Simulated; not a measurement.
**Zn started in the widest void in zincblende GaP, 65 atoms, charge +2**

All numbers come from an electronic-structure code (PAW, plane waves, no spin–orbit coupling) at the single k point (¼, ¼, ¼) without its symmetry partners. The atoms were relaxed with PBEsol in a fixed cell; other functionals are single points on those atoms unless said otherwise. The valence top and gap of the host come from its small cell on a dense mesh, with the band extrema sought between the mesh points, lined up by the mean potential, PBEsol gap 1.45 eV, HSE06 gap 2.24 eV. The charge correction uses an assumed dielectric constant of 11.1.

Relaxed structure:

```yaml
crystal:
  lattice:
    - [10.87698, 0.00000, 0.00000]
    - [0.00000, 10.87698, 0.00000]
    - [0.00000, 0.00000, 10.87698]
  atoms:
    - { symbol: Ga, position: [0.99904, 0.99946, 0.99932] }
    - { symbol: Ga, position: [0.99794, 0.99834, 0.49801] }
    - { symbol: Ga, position: [0.99798, 0.49811, 0.99826] }
    - { symbol: Ga, position: [0.00011, 0.50168, 0.50139] }
    - { symbol: Ga, position: [0.49780, 0.99837, 0.99832] }
    - { symbol: Ga, position: [0.50122, 0.00044, 0.50137] }
    - { symbol: Ga, position: [0.50124, 0.50156, 0.00018] }
    - { symbol: Ga, position: [0.51170, 0.51199, 0.51172] }
    - { symbol: Ga, position: [0.24772, 0.24814, 0.99935] }
    - { symbol: Ga, position: [0.24054, 0.24075, 0.50906] }
    - { symbol: Ga, position: [0.25072, 0.75173, 0.99819] }
    - { symbol: Ga, position: [0.24834, 0.75030, 0.50188] }
    - { symbol: Ga, position: [0.75128, 0.25108, 0.99823] }
    - { symbol: Ga, position: [0.74987, 0.24874, 0.50185] }
    - { symbol: Ga, position: [0.75023, 0.75055, 0.00007] }
    - { symbol: Ga, position: [0.75278, 0.75325, 0.49884] }
    - { symbol: Ga, position: [0.24778, 0.99965, 0.24802] }
    - { symbol: Ga, position: [0.25076, 0.99811, 0.75167] }
    - { symbol: Ga, position: [0.24070, 0.50885, 0.24066] }
    - { symbol: Ga, position: [0.24838, 0.50211, 0.75016] }
    - { symbol: Ga, position: [0.75131, 0.99823, 0.25101] }
    - { symbol: Ga, position: [0.75020, 0.00020, 0.75058] }
    - { symbol: Ga, position: [0.74996, 0.50207, 0.24866] }
    - { symbol: Ga, position: [0.75287, 0.49876, 0.75307] }
    - { symbol: Ga, position: [0.99927, 0.24810, 0.24802] }
    - { symbol: Ga, position: [0.99769, 0.25120, 0.75162] }
    - { symbol: Ga, position: [0.99772, 0.75180, 0.25109] }
    - { symbol: Ga, position: [0.99983, 0.75064, 0.75055] }
    - { symbol: Ga, position: [0.50819, 0.24138, 0.24096] }
    - { symbol: Ga, position: [0.50175, 0.24861, 0.75023] }
    - { symbol: Ga, position: [0.50176, 0.75033, 0.24857] }
    - { symbol: Ga, position: [0.49833, 0.75322, 0.75308] }
    - { symbol: P, position: [0.12371, 0.12405, 0.12390] }
    - { symbol: P, position: [0.11889, 0.11931, 0.62998] }
    - { symbol: P, position: [0.11896, 0.62994, 0.11938] }
    - { symbol: P, position: [0.12410, 0.62572, 0.62559] }
    - { symbol: P, position: [0.62930, 0.11960, 0.11956] }
    - { symbol: P, position: [0.62535, 0.12445, 0.62552] }
    - { symbol: P, position: [0.62532, 0.62565, 0.12435] }
    - { symbol: P, position: [0.63270, 0.63309, 0.63311] }
    - { symbol: P, position: [0.37416, 0.37469, 0.12501] }
    - { symbol: P, position: [0.37531, 0.37557, 0.62450] }
    - { symbol: P, position: [0.37453, 0.87466, 0.12564] }
    - { symbol: P, position: [0.37485, 0.87521, 0.62426] }
    - { symbol: P, position: [0.87429, 0.37491, 0.12567] }
    - { symbol: P, position: [0.87479, 0.37531, 0.62421] }
    - { symbol: P, position: [0.87465, 0.87509, 0.12467] }
    - { symbol: P, position: [0.87541, 0.87584, 0.62592] }
    - { symbol: P, position: [0.37413, 0.12538, 0.37459] }
    - { symbol: P, position: [0.37449, 0.12568, 0.87452] }
    - { symbol: P, position: [0.37533, 0.62449, 0.37540] }
    - { symbol: P, position: [0.37487, 0.62452, 0.87508] }
    - { symbol: P, position: [0.87425, 0.12569, 0.37479] }
    - { symbol: P, position: [0.87461, 0.12487, 0.87503] }
    - { symbol: P, position: [0.87474, 0.62451, 0.37522] }
    - { symbol: P, position: [0.87545, 0.62597, 0.87569] }
    - { symbol: P, position: [0.12505, 0.37450, 0.37449] }
    - { symbol: P, position: [0.12533, 0.37494, 0.87443] }
    - { symbol: P, position: [0.12536, 0.87465, 0.37476] }
    - { symbol: P, position: [0.12442, 0.87506, 0.87506] }
    - { symbol: P, position: [0.62406, 0.37574, 0.37551] }
    - { symbol: P, position: [0.62417, 0.37523, 0.87504] }
    - { symbol: P, position: [0.62414, 0.87518, 0.37517] }
    - { symbol: P, position: [0.62555, 0.87577, 0.87573] }
    - { symbol: Zn, position: [0.37661, 0.37784, 0.37827] }
```

Chemical potentials μ are those of reference phases of the elements at zero temperature by the same functional (the usual solids, diamond for C, grey Sn, and the molecules H2, N2, O2, F2, Cl2, Br2 and S8).

```tsv
functional	E(defect) − E(host) − Σ nμ + q·E_VBM (eV)	monopole (eV)	alignment (eV)	formation energy at E_F = VBM (eV)	moment (μB)	wall time, shared host
PBEsol	0.90	0.68	0.14	1.72	0 (no spin)	80 s on 8 threads of Neoverse-V2 (relaxation)
```

Q: Estimate the formation energy and moment that HSE06 gives on these atoms.

A: 1.18 eV at E_F = VBM (0.34 eV before the monopole term 0.68 eV and the alignment 0.16 eV), moment 0 (no spin).

Q: How does the monopole term follow by hand for this cubic cell?

A: q²·α·e²/(4πε₀)/(2εL) with the Madelung constant α = 2.837 and e²/4πε₀ = 14.40 eV·Å: 4 × 2.837 × 14.40 / (2 × 11.1 × 10.877) = 0.68 eV.

HSE06 one-electron levels near the gap (the ten most localised at most), from the host's valence top, not corrected for the charge's images:

| level (eV) | spin | filling | atoms sharing it | element of the atom with most weight |
| --- | --- | --- | --- | --- |
| -0.19 | both | 2.00 | 51.5 | spread |
| -0.19 | both | 2.00 | 51.5 | spread |
| 1.67 | both | 0.00 | 14.3 | Zn |

All elements are taken at their own reference at once; growth conditions shift these energies, within the limits that competing phases set.

One k point and a cell of this size can leave errors of several tenths of an eV in such numbers.
